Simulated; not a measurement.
# A defect in a wire: (4,1) C nanotube, vacancy of one C

Aim: how much does this defect scatter, and at which energies?

Main program and level: unnamed code; DFT PBE, plane waves, PAW; relaxation of a wire's period, in the first sound run; inputs show where later runs differ.

### Step 1. Starting point

The cell holds 28 atoms: 28 C. Cell: a = 10.388 Å, b = 10.378 Å, c = 6.507 Å, α = 90.0°, β = 90.0°, γ = 90.0°. Vacuum lies along a and b. The structure's axis is c.

### Step 2. The relaxed wire

Band widths follow the bond lengths, so the wire is relaxed first. The atoms and the third cell vector are free; the box across stays fixed as vacuum. A Fermi-Dirac smearing is set since the result may be a metal. The pressure printed is a third of the stress's trace over the whole box, vacuum included; only the stress along the axis is relaxed.

input.yaml

```yaml
crystal:
  lattice:
    - [10.388, 0.0, 0.0]
    - [0.0, 10.378, 0.0]
    - [0.0, 0.0, 6.5072574868]
  atoms:
    - { symbol: C, position: [0.41364168, 0.64967209, 0.0] }
    - { symbol: C, position: [0.672664525, 0.499981081, 0.0] }
    - { symbol: C, position: [0.334972504, 0.449033153, 0.071428571] }
    - { symbol: C, position: [0.538407965, 0.668495702, 0.071428571] }
    - { symbol: C, position: [0.344401615, 0.574977143, 0.142857143] }
    - { symbol: C, position: [0.512887162, 0.327616111, 0.142857143] }
    - { symbol: C, position: [0.392317227, 0.364842847, 0.214285714] }
    - { symbol: C, position: [0.670735811, 0.47421938, 0.214285714] }
    - { symbol: C, position: [0.563070409, 0.660881015, 0.285714286] }
    - { symbol: C, position: [0.60764803, 0.364842847, 0.285714286] }
    - { symbol: C, position: [0.35730615, 0.597349989, 0.357142857] }
    - { symbol: C, position: [0.655563641, 0.574977143, 0.357142857] }
    - { symbol: C, position: [0.373397841, 0.382414387, 0.428571429] }
    - { symbol: C, position: [0.461557291, 0.668495702, 0.428571429] }
    - { symbol: C, position: [0.327300732, 0.499981081, 0.5] }
    - { symbol: C, position: [0.586323576, 0.350290072, 0.5] }
    - { symbol: C, position: [0.461557291, 0.33146646, 0.571428571] }
    - { symbol: C, position: [0.664992753, 0.550929008, 0.571428571] }
    - { symbol: C, position: [0.487078094, 0.672346051, 0.642857143] }
    - { symbol: C, position: [0.655563641, 0.424985019, 0.642857143] }
    - { symbol: C, position: [0.329229446, 0.525742782, 0.714285714] }
    - { symbol: C, position: [0.60764803, 0.635119315, 0.714285714] }
    - { symbol: C, position: [0.392317227, 0.635119315, 0.785714286] }
    - { symbol: C, position: [0.436894847, 0.339081146, 0.785714286] }
    - { symbol: C, position: [0.344401615, 0.424985019, 0.857142857] }
    - { symbol: C, position: [0.642659107, 0.402612173, 0.857142857] }
    - { symbol: C, position: [0.538407965, 0.33146646, 0.928571429] }
    - { symbol: C, position: [0.626567416, 0.617547775, 0.928571429] }
kpoints:
  mp_grid: { grid: [1, 1, 13] }
scf:
  occupations: { method: fermi_dirac, width: 0.05 }
hamiltonian:
  xc: pbe
relax:
  cell: { fix: [a, b, alpha, beta, gamma] }
  max_steps: 60
```

On the command line:

```sh
dft run input.yaml --threads 4 --pin off --max-ram 16384MiB --backend cpu --events-out ev --progress --plain --runs-dir out
```

Numbers of over 12 decimals in the logs are rounded to 6 here.

Log:

```text
Engine: dft, aarch64-unknown-linux-gnu
Pseudopotentials: kind: paw
Pseudopotential: C, paw, valence charge 4, recommended cutoff 420 eV (normal), C.paw
Functional definition: PBE
  parameter kappa = 0.804
  parameter beta = 0.066725
  exchange = pbe_x(kappa = kappa, mu = beta*pi^2/3)
  correlation = pbe_c(beta = beta)
Crystal: 28 atoms, lattice volume = 701.526 Å³
Basis set: ecut = 420 eV, 13761 PW (Γ), exchange–correlation on 144×144×90 points (8 copies of the dense FFT grid, shifted against one another)
Bands: 84, of which v1, the nominal top of the filled ones, is band 56 counted from 1 (55 counted from 0)
Symmetry: 2 space group operations
Space group: P21 (ITA 4), of the structure as read, at distance tolerance 8.9e-5 Å
k-points: 7 of 13 (time reversal used)
Non-local potential: C, projectors of the file, l = 0: 2, l = 1: 2, l = 2: 1
PAW form: soft (Blöchl's): semilocal exchange-correlation on the pseudo side does not see the compensation charge
PAW one-centre angular grid: C, 110 points (default); XC on 64 Gauss nodes
Initial density: superposition of atomic densities (neutral atoms: chi_scale 0, normalization atom), corrected by the library's trained network
Initial wavefunctions: pseudopotential atomic-orbital guess
Functional: x = pbe(κ = 0.804, μ = 0.219515), c = pbe(β = 0.066725)
SCF iter   1: F=—  HF=-7007.828161 eV  |F-HF|=—  |Δ(HF+E_count)|=         —  Δρ=6.77e-3  dr2=1.71e-1  ethr=1.77e-3  ⟨swp⟩=12.4  Hψ=3886  notcnv=0  defer=82
preconditioner: auto → LDOS  [metal: Δε(μ)=0.085 eV  Ē_g=14.029 eV  σ=0.050 eV  W_gap=0.40  n_scr=88 (ndim 8)  ℏωp=14.8 eV  f_vac=0.627  D(μ)=3.50/eV (n_scr^D=8)  β→1.0]
SCF iter   2: F=—  HF=-7007.848689 eV  |F-HF|=—  |Δ(HF+E_count)|=   2.05e-2  Δρ=1.70e-3  dr2=2.65e-2  ethr=1.52e-4  ⟨swp⟩=2.7  Hψ=1152  notcnv=0  defer=133
SCF iter   3: F=—  HF=-7007.843088 eV  |F-HF|=—  |Δ(HF+E_count)|=   5.60e-3  Δρ=5.69e-4  dr2=6.06e-3  ethr=2.36e-5  ⟨swp⟩=2.4  Hψ=979  notcnv=0  defer=133
SCF iter   4: F=—  HF=-7007.841482 eV  |F-HF|=—  |Δ(HF+E_count)|=   1.61e-3  Δρ=1.04e-4  dr2=7.57e-5  ethr=5.41e-6  ⟨swp⟩=2.0  Hψ=754  notcnv=0  defer=133
SCF iter   5: F=—  HF=-7007.841668 eV  |F-HF|=—  |Δ(HF+E_count)|=   1.87e-4  Δρ=2.55e-5  dr2=6.74e-6  ethr=6.76e-8  ⟨swp⟩=2.0  Hψ=889  notcnv=0  defer=133
SCF iter   6: F=-7007.841671 eV  HF=-7007.841671 eV  |F-HF|=9.74e-8  |Δ(HF+E_count)|=   2.51e-6  Δρ=3.45e-6  dr2=5.62e-8  ethr=8.93e-11  ⟨swp⟩=4.0  Hψ=2515  notcnv=0
SCF 1 converged in 6 iterations: F = -7007.841671 eV  dr2 = 5.62e-8
  greatest PAW one-centre occupation: 0.681 electrons in one spin orbital (limit 2), on the C atom at site 14 (counted from 0), in its partial waves of l = 0
relax step   1: F+E_penalty+E_count = -7007.84167107 eV  Δ(F+E_penalty+E_count) = +0.000e0 eV  max|allowed force component| = 1.569e0 eV/Å  Δτ_max = 0.0000 Å  P = +6.932 GPa  Ω = 701.526 Å³  fix = [a, b, alpha, beta, gamma]  reactions: a +8.985, b +8.985 GPa; gamma +0.000 GPa/rad  (6 SCF iters, dr2 threshold 1.00e-7 eV, accepted)
Crystal: 28 atoms, lattice volume = 700.338 Å³
Basis set: ecut = 420 eV, 13753 PW (Γ), exchange–correlation on 144×144×90 points (8 copies of the dense FFT grid, shifted against one another)
Initial density: handed on by an earlier stage of this run
Initial wavefunctions: those handed on with the density
iter 1 solved again at ethr=1.11e-3 eV; its pass at ethr=3.10e-3 eV (dr2=1.24e0 eV) is discarded
SCF iter   1: F=—  HF=-7009.844860 eV  |F-HF|=—  |Δ(HF+E_count)|=         —  Δρ=1.36e-2  dr2=1.18e0  ethr=1.11e-3  ⟨swp⟩=3.9  Hψ=2621  notcnv=0
preconditioner: auto → LDOS  [metal: Δε(μ)=0.175 eV  Ē_g=13.543 eV  σ=0.050 eV  W_gap=0.47  n_scr=88 (ndim 8)  ℏωp=14.8 eV  f_vac=0.612  D(μ)=4.25/eV (n_scr^D=10)  β→1.0]
SCF iter   2: F=—  HF=-7009.820127 eV  |F-HF|=—  |Δ(HF+E_count)|=   2.47e-2  Δρ=8.10e-3  dr2=1.06e0  ethr=1.06e-3  ⟨swp⟩=5.3  Hψ=1661  notcnv=0  defer=10
SCF iter   3: F=—  HF=-7009.501417 eV  |F-HF|=—  |Δ(HF+E_count)|=   3.19e-1  Δρ=8.60e-4  dr2=2.18e-3  ethr=9.44e-4  ⟨swp⟩=2.7  Hψ=1013  notcnv=0  defer=104
SCF iter   4: F=—  HF=-7009.501549 eV  |F-HF|=—  |Δ(HF+E_count)|=   1.32e-4  Δρ=1.11e-4  dr2=4.98e-5  ethr=1.94e-6  ⟨swp⟩=2.9  Hψ=992  notcnv=0  defer=123
SCF iter   5: F=-7009.501590 eV  HF=-7009.501588 eV  |F-HF|=1.86e-6  |Δ(HF+E_count)|=   3.94e-5  Δρ=1.86e-5  dr2=1.42e-6  ethr=2.50e-9  ⟨swp⟩=5.1  Hψ=2171  notcnv=0
SCF 2 converged in 5 iterations: F = -7009.501590 eV  dr2 = 1.42e-6
  greatest PAW one-centre occupation: 0.671 electrons in one spin orbital (limit 2), on the C atom at site 14 (counted from 0), in its partial waves of l = 0
relax step   2: F+E_penalty+E_count = -7009.50159026 eV  Δ(F+E_penalty+E_count) = -1.660e0 eV  max|allowed force component| = 8.832e-1 eV/Å  Δτ_max = 0.0570 Å  P = +2.427 GPa  Ω = 700.338 Å³  energy of the carried Pulay correction = +1.398e-3 eV  fix = [a, b, alpha, beta, gamma]  reactions: a +3.225, b +3.226 GPa; gamma +0.000 GPa/rad  (5 SCF iters, dr2 threshold 2.80e-6 eV, accepted)
Crystal: 28 atoms, lattice volume = 700.767 Å³
iter 1 solved again at ethr=2.90e-4 eV; its pass at ethr=3.10e-3 eV (dr2=3.25e-1 eV) is discarded
SCF iter   1: F=—  HF=-7009.916381 eV  |F-HF|=—  |Δ(HF+E_count)|=         —  Δρ=6.98e-3  dr2=3.16e-1  ethr=2.90e-4  ⟨swp⟩=5.1  Hψ=2609  notcnv=0  defer=2
preconditioner: auto → LDOS  [insulator: Δε(μ)=0.134 eV  Ē_g=13.473 eV  σ=0.050 eV  W_gap=0.58  n_scr=88 (ndim 8)  ℏωp=14.8 eV  f_vac=0.608  D(μ)=3.11/eV (n_scr^D=8)  ε∞_Penn≈2.2  β→1.0]
SCF iter   2: F=—  HF=-7009.923502 eV  |F-HF|=—  |Δ(HF+E_count)|=   7.12e-3  Δρ=4.34e-3  dr2=3.36e-1  ethr=2.82e-4  ⟨swp⟩=5.4  Hψ=1667  notcnv=0  defer=20
SCF iter   3: F=—  HF=-7009.820964 eV  |F-HF|=—  |Δ(HF+E_count)|=   1.03e-1  Δρ=4.90e-4  dr2=9.68e-4  ethr=2.82e-4  ⟨swp⟩=3.4  Hψ=1142  notcnv=0  defer=40
SCF iter   4: F=—  HF=-7009.820922 eV  |F-HF|=—  |Δ(HF+E_count)|=   4.20e-5  Δρ=7.37e-5  dr2=2.15e-5  ethr=8.64e-7  ⟨swp⟩=2.3  Hψ=1078  notcnv=0  defer=48
SCF iter   5: F=-7009.820932 eV  HF=-7009.820932 eV  |F-HF|=7.39e-7  |Δ(HF+E_count)|=   9.50e-6  Δρ=1.24e-5  dr2=5.66e-7  ethr=2.50e-9  ⟨swp⟩=5.0  Hψ=2106  notcnv=0
SCF 3 converged in 5 iterations: F = -7009.820932 eV  dr2 = 5.66e-7
  greatest PAW one-centre occupation: 0.667 electrons in one spin orbital (limit 2), on the C atom at site 14 (counted from 0), in its partial waves of l = 0
relax step   3: F+E_penalty+E_count = -7009.82093231 eV  Δ(F+E_penalty+E_count) = -3.193e-1 eV  max|allowed force component| = 3.197e-1 eV/Å  Δτ_max = 0.0284 Å  P = +0.260 GPa  Ω = 700.767 Å³  energy of the carried Pulay correction = +8.925e-4 eV  fix = [a, b, alpha, beta, gamma]  reactions: a +0.453, b +0.453 GPa; gamma -0.000 GPa/rad  (5 SCF iters, dr2 threshold 2.80e-6 eV, accepted)
[...]
relax step   4: F+E_penalty+E_count = -7009.84309535 eV  Δ(F+E_penalty+E_count) = -2.216e-2 eV  max|allowed force component| = 6.009e-2 eV/Å  Δτ_max = 0.0056 Å  P = +0.041 GPa  Ω = 700.994 Å³  energy of the carried Pulay correction = +6.251e-4 eV  fix = [a, b, alpha, beta, gamma]  reactions: a +0.039, b +0.040 GPa; gamma +0.000 GPa/rad  (5 SCF iters, dr2 threshold 2.80e-6 eV, accepted)
[...]
relax step   5: F+E_penalty+E_count = -7009.84401183 eV  Δ(F+E_penalty+E_count) = -9.165e-4 eV  max|allowed force component| = 2.262e-3 eV/Å  Δτ_max = 0.0013 Å  P = -0.012 GPa  Ω = 700.833 Å³  energy of the carried Pulay correction = +8.147e-4 eV  fix = [a, b, alpha, beta, gamma]  reactions: a -0.026, b -0.026 GPa; gamma +0.000 GPa/rad  (4 SCF iters, dr2 threshold 2.26e-7 eV, accepted)
Initial wavefunctions: pseudopotential atomic-orbital guess (no wavefunctions were taken with the density)
iter 1 solved again at ethr=4.86e-7 eV; its pass at ethr=3.10e-3 eV (dr2=5.44e-4 eV) is discarded
SCF iter   1: F=—  HF=-7009.842831 eV  |F-HF|=—  |Δ(HF+E_count)|=         —  Δρ=6.00e-6  dr2=4.82e-8  ethr=4.86e-7  ⟨swp⟩=14.3  Hψ=7128  notcnv=0  defer=12
eigensolver tolerance schedule: the retry pair's looser diagonalisation over-reported the residual by 11284.56 of it (diagonalisation noise at an unbounded share of the residual, at the tolerance the schedule requests for it); recorded, not acted on — ethr = c·dr2/N_el stays at c = 1.0e-1
preconditioner: auto → LDOS  [insulator: Δε(μ)=0.177 eV  Ē_g=13.534 eV  σ=0.050 eV  W_gap=0.71  n_scr=88 (ndim 8)  ℏωp=14.8 eV  f_vac=0.608  D(μ)=2.53/eV (n_scr^D=4)  ε∞_Penn≈2.2  β→1.0]
SCF iter   2: F=—  HF=-7009.843071 eV  |F-HF|=—  |Δ(HF+E_count)|=   2.40e-4  Δρ=1.53e-6  dr2=6.65e-9  ethr=4.31e-11  ⟨swp⟩=4.4  Hψ=1784  notcnv=0  defer=8
SCF iter   3: F=—  HF=-7009.843071 eV  |F-HF|=—  |Δ(HF+E_count)|=   2.70e-9  Δρ=2.87e-7  dr2=6.38e-10  ethr=5.94e-12  ⟨swp⟩=2.0  Hψ=839  notcnv=0  defer=8
SCF iter   4: F=—  HF=-7009.843071 eV  |F-HF|=—  |Δ(HF+E_count)|=  1.25e-10  Δρ=1.23e-7  dr2=2.87e-10  ethr=1.00e-12  ⟨swp⟩=5.0  Hψ=2034  notcnv=0
SCF iter   5: F=-7009.843071 eV  HF=-7009.843071 eV  |F-HF|=2.00e-11  |Δ(HF+E_count)|=  7.28e-11  Δρ=4.45e-8  dr2=1.96e-11  ethr=1.00e-12  ⟨swp⟩=4.0  Hψ=1672  notcnv=0
SCF 6 converged in 5 iterations: F = -7009.843071 eV  dr2 = 1.96e-11
relax step   6: F+E_penalty+E_count = -7009.84307118 eV  Δ(F+E_penalty+E_count) = +9.406e-4 eV  max|allowed force component| = 2.307e-3 eV/Å  Δτ_max = 0.0000 Å  P = -0.008 GPa  Ω = 700.833 Å³  fix = [a, b, alpha, beta, gamma]  reactions: a -0.015, b -0.016 GPa; gamma +0.001 GPa/rad  stress off target by 7.73e-3 GPa on what of the cell is left free  SCF on the basis re-selected at this cell (its energy is not comparable with the rows above)  (5 SCF iters)
basis re-selected at this cell: Δ(F+E_penalty+E_count) = +9.406e-4 eV, ΔP = +0.004 GPa vs the last step (what re-selecting the basis moved, of the pressure what is left beyond the Pulay correction that the steps carried, after the strain that the cell walked since its last selection, with what the two solves' SCF thresholds leave and, on support functions, any second-order correction that the steps lacked; it is no m [...]
SCF converged after 5 iterations
Free energy (F): -7009.843071 eV
Harris-Foulkes:  -7009.843071 eV  (|F-HF|=2.00e-11)
Internal energy: -7009.818897 eV  (E = F + TS)
E sigma→0 (E₀):  -7009.830984 eV
Entropy (-TS):   -0.024175 eV (-0.863 meV/atom)
Fermi energy:    -0.787555 eV
--- Per-component energies (eV) ---
  E_band       = -1067.250314
  E_kinetic    = 2529.716199
  E_local      = -22890.271179  (includes V_loc(G=0)·N_el)
  E_nonlocal   = 761.439335
  E_hartree    = 10186.674221
  E_xc         = -1336.528699
  E_vxc        = -1654.359112  (∫ρ·V_xc dr)
  E_paw        = -2778.934278  (= ΣΔE_a)
  E_vpaw       = -187.123786  (= ΣTr[D̂ρ^β])
  E_aug_tail   = 0.000203  (compensation charges beyond the density's cutoff)
  E_ewald      = 6518.085302
  E_smearing   = -0.024175  (= −TS)
  E_closure    = -0.000000  (closes the sum)
  Σ components = -7009.843071   (vs F -7009.843071, Δ=0.00e0)
--- Forces (eV/Å), atoms counted from 1 ---
  atom   1  C     -0.00028348    -0.00075481    -0.00228894
  atom   2  C     -0.00053529    -0.00013373     0.00199046
  atom   3  C      0.00054957     0.00010136    -0.00214575
  atom   4  C      0.00023478    -0.00042160     0.00217504
  atom   5  C      0.00049128     0.00004874     0.00211323
  atom   6  C      0.00003730     0.00049551    -0.00196817
  atom   7  C      0.00014946     0.00040495     0.00221292
  atom   8  C     -0.00052655     0.00002843    -0.00190172
  atom   9  C     -0.00002768    -0.00047475    -0.00197868
  atom  10  C     -0.00026378     0.00044662     0.00223204
  atom  11  C      0.00029538    -0.00037606    -0.00230697
  atom  12  C     -0.00055033    -0.00031579     0.00202958
  atom  13  C      0.00042706     0.00021598    -0.00219570
  atom  14  C      0.00016039    -0.00049703     0.00203289
  atom  15  C      0.00053529     0.00013373     0.00199046
  atom  16  C      0.00028348     0.00075481    -0.00228894
  atom  17  C     -0.00023478     0.00042160     0.00217504
  atom  18  C     -0.00054957    -0.00010136    -0.00214575
  atom  19  C     -0.00003730    -0.00049551    -0.00196817
  atom  20  C     -0.00049128    -0.00004874     0.00211323
  atom  21  C      0.00052655    -0.00002843    -0.00190172
  atom  22  C     -0.00014946    -0.00040495     0.00221292
  atom  23  C      0.00026378    -0.00044662     0.00223204
  atom  24  C      0.00002768     0.00047475    -0.00197868
  atom  25  C      0.00055033     0.00031579     0.00202958
  atom  26  C     -0.00029538     0.00037606    -0.00230697
  atom  27  C     -0.00016039     0.00049703     0.00203289
  atom  28  C     -0.00042706    -0.00021598    -0.00219570
  max |Σ_I F_I| component: 4.65e-7 eV/Å
--- Stress (GPa, compression-positive) ---
       -0.015331      -0.000627       0.000000
       -0.000627      -0.015528       0.000000
        0.000000       0.000000       0.007726
  P = ⅓ Tr σ = -0.0077 GPa (-0.077 kbar)
--- Relaxed structure (5 steps of the walk, 5 accepted, 1 SCFs on fresh bases) ---
  F+E_penalty+E_count = -7009.84307118 eV   max|allowed force component| = 2.307e-3 eV/Å   (the final SCF, on the basis selected at the relaxed cell)
  cell:  # Å, volume = 700.8331 Å³
    - [10.388, 0, 0.0]
    - [0, 10.378, 0.0]
    - [0.0, 0.0, 6.500832]
  atoms:
    - { symbol: C, position: [0.409340, 0.657144, -0.00123896] }
    - { symbol: C, position: [0.681277, 0.499981, 0.00123243] }
    - { symbol: C, position: [0.326739, 0.446494, 0.070193] }
    - { symbol: C, position: [0.540329, 0.676905, 0.072663] }
    - { symbol: C, position: [0.336642, 0.578721, 0.144095] }
    - { symbol: C, position: [0.513525, 0.319015, 0.141624] }
    - { symbol: C, position: [0.386946, 0.358100, 0.215528] }
    - { symbol: C, position: [0.679249, 0.472923, 0.213053] }
    - { symbol: C, position: [0.566235, 0.668905, 0.284477] }
    - { symbol: C, position: [0.613025, 0.358103, 0.286957] }
    - { symbol: C, position: [0.350197, 0.602222, 0.355901] }
    - { symbol: C, position: [0.663323, 0.578729, 0.358382] }
    - { symbol: C, position: [0.367076, 0.376555, 0.427329] }
    - { symbol: C, position: [0.459634, 0.676902, 0.429805] }
    - { symbol: C, position: [0.318689, 0.499981, 0.501232] }
    - { symbol: C, position: [0.590626, 0.342818, 0.498761] }
    - { symbol: C, position: [0.459636, 0.323057, 0.572663] }
    - { symbol: C, position: [0.673226, 0.553468, 0.570193] }
    - { symbol: C, position: [0.486441, 0.680947, 0.641624] }
    - { symbol: C, position: [0.663323, 0.421241, 0.644095] }
    - { symbol: C, position: [0.320716, 0.527040, 0.713053] }
    - { symbol: C, position: [0.613019, 0.641862, 0.715528] }
    - { symbol: C, position: [0.386941, 0.641860, 0.786957] }
    - { symbol: C, position: [0.433730, 0.331057, 0.784477] }
    - { symbol: C, position: [0.336642, 0.421233, 0.858382] }
    - { symbol: C, position: [0.649768, 0.397740, 0.855901] }
    - { symbol: C, position: [0.540331, 0.323060, 0.929805] }
    - { symbol: C, position: [0.632889, 0.623407, 0.927329] }
```

It took 65 s on 4 threads of Arm Neoverse V1, shared host; peak memory 1.4 GiB; 4.2 min of CPU time.

The steps of the relaxation:

```csv
step,energy less that of the first step (eV),largest force component (eV/Å),pressure (GPa),volume (Å³)
1,0.0000,1.5694,6.93,701.53
2,-1.6599,0.8832,2.43,700.34
3,-1.9793,0.3197,0.26,700.77
4,-2.0014,0.0601,0.04,700.99
5,-2.0023,0.0023,-0.01,700.83
6*,-2.0014,0.0023,-0.01,700.83
```

Relaxation steps marked * repeat the geometry before them on a plane-wave basis chosen anew for their cell, so energy and pressure can jump there.

Forces are held to the 2 operations that the run works with; a distortion that breaks them can't arise in this run.

```csv
cell as run,before,after,change
c (Å),6.507,6.501,-0.1 %
```

The atoms that moved most (Å, along periodic axes as changes of fractional coordinates times the final cell, across vacuum about the mean position):

```csv
atom,dx,dy,dz,length
C9,0.033,0.083,-0.008,0.090
C24,-0.033,-0.083,-0.008,0.090
C17,-0.020,-0.087,0.008,0.090
C4,0.020,0.087,0.008,0.090
C12,0.081,0.039,0.008,0.090
C25,-0.081,-0.039,0.008,0.090
C23,-0.056,0.070,0.008,0.090
C10,0.056,-0.070,0.008,0.090
```

This step gave:

| Quantity | Value |
| --- | --- |
| energy at zero smearing | -7009.8310 eV |
| cell length along the wire | 6.501 Å |

The cell's length comes to 6.501 Å with spin left out.

(Part 1 of 5 ends here.)

[Logs are printed without paths, hosts, clocks, repeated set-up lines and the standing remarks that a program may print on its own settings, such as how far it seeks lower states.]

[Hosts, paths, dates, database ids (printed as entryN), source tags and the programs' standing remarks are cut or masked in the printed files.]
